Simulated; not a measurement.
# ScRu3C: from a trial structure to a relaxed crystal

Level of theory: DFT PBE, scalar-relativistic, plane waves, PAW.

The start puts ScRu3C on the tetragonal perovskite structure type (P4mm, No. 99), with Sc in place of Ba, C in place of Ti, Ru in place of O, at a guessed volume.

The final relaxation ran on this input, with the default PAW datasets:

```yaml
crystal:
  lattice:
    - [4.0739917237, 0.0, 0.0]
    - [0.0, 4.0739917237, 0.0]
    - [0.0, 0.0, 4.0739917237]
  atoms:
    - { symbol: Sc, position: [0.0, 0.0, 0.0] }
    - { symbol: Ru, position: [0.5, 0.5, 0.0] }
    - { symbol: Ru, position: [0.0, 0.5, 0.5] }
    - { symbol: Ru, position: [0.5, 0.0, 0.5] }
    - { symbol: C, position: [0.5, 0.5, 0.5] }
basis:
  ecutwfc: 420
kpoints:
  mp_grid: { grid: [10, 10, 10] }
hamiltonian:
  xc: pbe
scf:
  occupations: { method: gaussian, width: 0.1 }
output:
  forces: true
  stress: true
  eigenvalues: true
relax:
  adjacent_minimum: "off"
  f_tol: 0.01
  max_steps: 80
  cell: { stress_tol: 0.05 }
```

Launched as:

```bash
dft run input.yaml --threads 1 --pin off --max-ram 2560MiB --backend cpu --events-out ev --progress --plain --runs-dir out
```

Time: 47 s on 1 thread of Intel(R) Xeon(R) Processor @ 2.70GHz, on a shared host, peak memory 0.45 GiB.

End of the output:

```
SCF converged after 8 iterations
Free energy (F): -20024.170427 eV
Harris-Foulkes:  -20024.170427 eV  (|F-HF|=3.64e-12)
Internal energy: -20024.155254 eV  (E = F + TS)
E sigma→0 (E₀):  -20024.162840 eV
Entropy (-TS):   -0.015173 eV (-3.035 meV/atom)
Fermi energy:    18.190009 eV
--- Per-component energies (eV) ---
  E_band       = -413.919249
  E_kinetic    = 1896.414577
  E_local      = -5253.265425  (includes V_loc(G=0)·N_el)
  E_nonlocal   = 1139.851308
  E_hartree    = 1749.670610
  E_xc         = -725.471128
  E_vxc        = -908.325773  (∫ρ·V_xc dr)
  E_paw        = -11437.187192  (= ΣΔE_a)
  E_vpaw       = -787.934609  (= ΣTr[D̂ρ^β])
  E_aug_tail   = -0.000549  (compensation charges beyond the density's cutoff)
  E_ewald      = -7394.167455
  E_smearing   = -0.015173  (= −TS)
  E_closure    =  0.000000  (closes the sum)
  Σ components = -20024.170427   (vs F -20024.170427, Δ=0.00e0)
--- Forces (eV/Å), atoms counted from 1 ---
  atom   1  Sc     0.00000000     0.00000000     0.00000000
  atom   2  Ru     0.00000000     0.00000000     0.00000000
  atom   3  Ru     0.00000000     0.00000000     0.00000000
  atom   4  Ru     0.00000000     0.00000000     0.00000000
  atom   5  C      0.00000000     0.00000000     0.00000000
  max |Σ_I F_I| component: 5.23e-29 eV/Å
--- Stress (GPa, compression-positive) ---
        0.000522       0.000000       0.000000
        0.000000       0.000522       0.000000
        0.000000       0.000000       0.000522
  P = ⅓ Tr σ = 0.0005 GPa (0.005 kbar)
--- Relaxed structure (3 steps of the walk, 3 accepted, 1 SCFs on fresh bases) ---
  F+E_penalty+E_count = -20024.17042681 eV   max|allowed force component| = 3.071e-29 eV/Å   (the final SCF, on the basis selected at the relaxed cell)
  cell:  # Å, volume = 67.6709 Å³
    - [4.075060, 0.000000, 0.000000]
    - [0.000000, 4.075060, 0.0]
    - [0.000000, 0.0, 4.075060]
  atoms:
    - { symbol: Sc, position: [0.000000, 0.000000, 0.000000] }
    - { symbol: Ru, position: [0.5, 0.5, 0.000000] }
    - { symbol: Ru, position: [0.000000, 0.5, 0.5] }
    - { symbol: Ru, position: [0.5, 0.000000, 0.5] }
    - { symbol: C, position: [0.5, 0.5, 0.5] }
```

Absolute energies hang on the potentials; compare differences alone.

The result has space group Pm-3m (No. 221). Sc has 12 Ru at 2.88 Å; around Ru lie 2 C at 2.04 Å; C is coordinated by 6 Ru at 2.04 Å.

Against the elements it lies at -0.27 eV/atom. Formation energies are uncorrected and refer to the elements' standard structures at the same level.

For metals, differences of a few meV/atom aren't resolved.

Symmetry constrained the relaxation, so the result can be a saddle point.